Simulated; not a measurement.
A single layer of SiTe₂ after relaxation (a trial structure of the 1H type):

```xyz
3
Lattice="3.5171 0.0000 0.0000 -1.7586 3.0459 0.0000 0.0000 0.0000 32.0000" Properties=species:S:1:pos:R:3 pbc="T T F"
Si    0.0000    0.0000   16.0000
Te    0.0000    2.0306   17.9120
Te    0.0000    2.0306   14.0880
```

All numbers below come from an electronic-structure code, DFT PBE+D3(BJ), scalar-relativistic, plane waves, PAW. Cutoff 420 eV; k points 15×15×1 on the computed 3-atom cell (Γ-centred); Gaussian smearing, width 0.10 eV; no spin polarisation. The sheet is isolated along c (Coulomb cut-off).

```json
{"Band gap on the sampled k points": "none (metal)", "Work function": "4.67 eV", "Bader charges (e)": "Si1 0.39, Te2 -0.20, Te3 -0.20"}
```

Spin-orbit coupling is left out, which matters for the bands of heavy elements.

The PBE+D3(BJ) single point behind this (3 atoms in its input) took 2.2 min on one thread (processor not recorded). The program was a development build.
